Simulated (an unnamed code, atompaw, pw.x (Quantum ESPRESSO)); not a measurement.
## Equation-of-state test of one PAW (atompaw) potential (lithium (Li))

| Quantity | Value |
| --- | --- |
| Element | lithium |
| Generator | atompaw 4.2.0.5 |
| Type | PAW |
| Functional | PBE |
| Relativity | scalar-relativistic |
| Frozen core | [He] |
| Valence charge | 1 |
| Reference configuration | 2s1 2p0 |
| Partial waves | 2s (bound): rc 3.00 bohr; 2s channel at 0.85 Ry: rc 3.00 bohr; 2p (bound, empty): rc 3.00 bohr; 2p channel at 0.7 Ry: rc 3.00 bohr; 3d channel at 0.05 Ry: rc 3.00 bohr; 3d channel at 2.4 Ry: rc 3.00 bohr |
| Local potential | troulliermartins scheme with l = 3 at 1 Ry, radius 2.90 bohr |
| Core correction | smooth core density matched at 2.20 bohr |
| Augmentation charge | sinc compensation charge, radius 2.60 bohr; PAW radius 3.00 bohr; waves and projectors: custom rrkj vanderbiltortho |

Crystal test: diamond Li in pw.x 7.5, no spin, 8³ k-points, Fermi–Dirac smearing 0.01 Ry, cutoffs 40/400 Ry. The reference is all-electron LAPW (unnamed code) with the same functional, mesh and smearing; V0 and B0 come from Birch–Murnaghan fits to the pressures at five volumes. Errors are pseudo minus all-electron; Δ is the rms difference of the E(V) curves that follow from these fits, minima aligned, over ±6 % about the mean V0. Mesh and smearing are coarse, so the numbers serve the comparison and aren't converged zero-temperature values; the lattice is a test structure that the element need not adopt.

```json
{"V (Å³/atom)": "24.857", "P all-electron (GPa)": "0.28", "P pseudo (GPa)": "0.30"}
{"V (Å³/atom)": "25.511", "P all-electron (GPa)": "0.12", "P pseudo (GPa)": "0.14"}
{"V (Å³/atom)": "26.165", "P all-electron (GPa)": "-0.02", "P pseudo (GPa)": "0.00"}
{"V (Å³/atom)": "26.819", "P all-electron (GPa)": "-0.14", "P pseudo (GPa)": "-0.13"}
{"V (Å³/atom)": "27.473", "P all-electron (GPa)": "-0.26", "P pseudo (GPa)": "-0.24"}
```

All-electron: a0 = 5.932 Å (V0 = 26.09 Å³/atom), B0 = 5.4 GPa.

Pseudopotential: mean pressure error (GPa): +0.02; a0 (Å): 5.938; a0 error (%): +0.12; B0 error (%): +1.3; Δ (meV/atom): 0.1. The largest radius (3.00 bohr) exceeds half the bond length (2.43 bohr), so the spheres overlap, which is one possible source of error among others.

Question: At the middle volume, how do free energy and pressure move when the wave cutoff is lowered (ecutrho held at 400 Ry)?

Answer:

```tsv
cutoff (Ry)	shift of F (meV/atom)	shift of P (GPa)
18	+0.0	+0.00
24	+0.0	-0.00
32	+0.0	+0.00
```

The 8 pw.x runs together took about 3.3 min on one core of a shared server CPU.
